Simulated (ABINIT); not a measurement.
# AgAu (P4/mmm) in ABINIT: reference runs, part 2 of 2

ABINIT 10.8.3 (patched build).

**4. Single point, PBE (atoms moved at random, drawn with an rms of 0.05 Å)**

run.abi

```
# Pseudopotentials
pp_dirpath "./"
pseudos "Ag.GGA_PBE-JTH.xml, Au.GGA_PBE-JTH.xml"

# Structure
acell 5.7776114636 5.7776114636 8.1169273572
rprim
     1.0000000000     0.0000000000     0.0000000000
     0.0000000000     1.0000000000     0.0000000000
     0.0000000000     0.0000000000     1.0000000000
ntypat 2
znucl 47 79
natom 2
typat 1 2
xred
     0.0086110000    -0.0030800000    -0.0068750000
     0.4940160000     0.5032870000     0.4999110000
chkprim 0
chksymtnons 0
tolsym 1.0e-6

# Plane-wave basis
ecut 20.0
pawecutdg 40.0
pawxcdev 0

# k points
kptopt 1
ngkpt 9 9 6
nshiftk 1
shiftk 0.0 0.0 0.0

# Exchange and correlation
ixc 11

# Bands and occupations
nband 15
occopt 3
tsmear 0.00183747

# SCF cycle
nstep 100
tolvrs 1.0e-9

# Output
iomode 3
prtwf 0
prtden 0
prteig 0
prtebands 0
enunit 2
```

Potentials or basis: JTH PAW PBE v2.0.

Run with:

```
$ abinit run.abi > log 2>&1
```

run.abo:

```text
.Version 10.8.3 of ABINIT
 Symmetries : space group P1 (#  1); Bravais aP (primitive triclinic)
================================================================================
 Values of the parameters that define the memory need of the present run
     intxc =       0    ionmov =       0      iscf =      17    lmnmax =      18
     lnmax =       6     mgfft =      36  mpssoang =       3    mqgrid =    3001
     natom =       2  nloc_mem =       2    nspden =       1   nspinor =       1
    nsppol =       1      nsym =       1    n1xccc =       1    ntypat =       2
    occopt =       3   xclevel =       2
       mpw =        1180          nfft =       20736          nkpt =         244
 PAW method is used; the additional fine FFT grid is defined by:
   mgfftf=        48    nfftf =     62208
================================================================================
================================================================================

--------------------------------------------------------------------------------
------------- Echo of variables that govern the present computation ------------
--------------------------------------------------------------------------------
 -outvars: echo values of preprocessed input variables --------
            acell      5.7776114636E+00  5.7776114636E+00  8.1169273572E+00 Bohr
              amu      1.07868200E+02  1.96966540E+02
          chkprim           0
      chksymtnons           0
             ecut      2.00000000E+01 Hartree
           enunit           2
                       outvar_i_n : Printing only first  50 k-points.
              ixc          11
                       outvar_i_n : Printing only first  50 k-points.
         kptrlatt        9    0    0      0    9    0      0    0    6
          kptrlen      4.87015641E+01
            natom           2
            nband          15
            ngfft          24      24      36
          ngfftdg          36      36      48
             nkpt         244
            nstep         100
             nsym           1
           ntypat           2
                       prtocc : prtvol=0, do not print more k-points.
           occopt           3
        pawecutdg      4.00000000E+01 Hartree
         pawxcdev           0
           prtden           0
        prtebands           0
           prteig           0
            prtwf           0
[... 172 lines left out ...]
 kpt#   1, nband= 15, wtk=  0.00206, kpt=  0.0000  0.0000  0.0000 (reduced coord)
  -0.13000   -0.05653   -0.05221   -0.00463   -0.00443   -0.00276    0.02506    0.03159
   0.06376    0.06739    0.06762    0.20912    0.34157    0.50386    0.50415
      occupation numbers for kpt#   1
   2.00000    2.00000    2.00000    2.00000    2.00000    2.00000    2.00000    2.00000
   2.00000    2.00000    2.00000    0.00000    0.00000    0.00000    0.00000
 prteigrs : prtvol=0 or 1, do not print more k-points.

 Fermi (or HOMO) energy (eV) =   3.97442   Average Vxc (eV)= -11.15365
 Eigenvalues (   eV  ) for nkpt= 244  k points:
 kpt#   1, nband= 15, wtk=  0.00206, kpt=  0.0000  0.0000  0.0000 (reduced coord)
  -3.53735   -1.53826   -1.42061   -0.12603   -0.12042   -0.07507    0.68180    0.85956
   1.73502    1.83372    1.83994    5.69042    9.29449   13.71068   13.71862
 prteigrs : prtvol=0 or 1, do not print more k-points.

--- !EnergyTerms
iteration_state     : {dtset: 1, }
comment             : Components of total free energy in Hartree
kinetic             :  1.90706107050856E+01
hartree             :  1.14415345739309E+01
xc                  : -1.51257395386977E+01
Ewald energy        : -6.80367981649352E+01
psp_core            :  6.14166170340888E+00
local_psp           : -3.37078751017630E+01
PAW spherical_terms :  7.84086786203308E+00
internal            : -7.23757379609376E+01
'-kT*entropy'       : -2.63250151563201E-04
total_energy        : -7.23760012110891E+01
total_energy_eV     : -1.96945132389454E+03
...

--- !EnergyTermsDC
iteration_state     : {dtset: 1, }
comment             : '"Double-counting" decomposition of free energy'
band_energy         :  2.32561846397860E-01
Ewald energy        : -6.80367981649352E+01
psp_core            :  6.14166170340888E+00
xc_dc               : -1.93015574040671E+01
PAW spherical_terms :  8.58836970740649E+00
internal            : -7.23757623117891E+01
'-kT*entropy'       : -2.63250151563201E-04
total_energy_dc     : -7.23760255619407E+01
total_energy_dc_eV  : -1.96945198651496E+03
...

--- !EnergyTermsWithPAWCore
iteration_state     : {dtset: 1, }
comment             : 'Components of total free energy, including PAW core contributions'
Total energy        : -2.43281225606979E+04
Total energy DC     : -2.43281225850487E+04
Total energy (eV)   : -6.62001939638714E+05
Total energy DC (eV): -6.62001940301334E+05
...

 Cartesian components of stress tensor (hartree/bohr^3)
  sigma(1 1)=  3.32037049E-04  sigma(3 2)= -8.19877699E-07
  sigma(2 2)=  3.31667656E-04  sigma(3 1)=  1.87288170E-06
  sigma(3 3)=  2.93479026E-04  sigma(2 1)=  6.10090011E-07

-Cartesian components of stress tensor (GPa)         [Pressure= -9.3871E+00 GPa]
- sigma(1 1)=  9.76886725E+00  sigma(3 2)= -2.41216347E-02
- sigma(2 2)=  9.75799933E+00  sigma(3 1)=  5.51020820E-02
- sigma(3 3)=  8.63445106E+00  sigma(2 1)=  1.79494678E-02

== END DATASET(S) ==============================================================
================================================================================

 -outvars: echo values of variables after computation  --------
            acell      5.7776114636E+00  5.7776114636E+00  8.1169273572E+00 Bohr
           etotal     -7.2376025562E+01
            fcart     -9.3734690323E-04  4.1350022289E-04  1.4453230983E-03
                       9.3734690323E-04 -4.1350022289E-04 -1.4453230983E-03
           strten      3.3203704894E-04  3.3166765599E-04  2.9347902632E-04
                      -8.1987769908E-07  1.8728817005E-06  6.1009001093E-07
           xangst      2.6327101918E-02 -9.4167313792E-03 -2.9530139217E-02
                       1.5103947951E+00  1.5387397681E+00  2.1472642075E+00
             xred      8.6110000000E-03 -3.0800000000E-03 -6.8750000000E-03
                       4.9401600000E-01  5.0328700000E-01  4.9991100000E-01
 Calculation completed.
```

It took 3.6 min on 1 thread of Arm Neoverse V1, shared host; peak memory 0.24 GiB.

Results:

| Quantity | Value |
| --- | --- |
| Free energy | -1969.4520 eV |
| Pressure | -9.4 GPa |
| Largest force | 0.091 eV/Å |
| Band gap on the k mesh | none (metal or under the smearing width) |
| Valence electrons inside the program's atomic spheres | Ag 9.67; Au 9.36 |

Forces on the atoms (eV/Å):
```
Ag  -0.048  0.021  0.074
Au   0.048 -0.021 -0.074
```

The run has no spin-orbit coupling, so splittings on Au are missing.
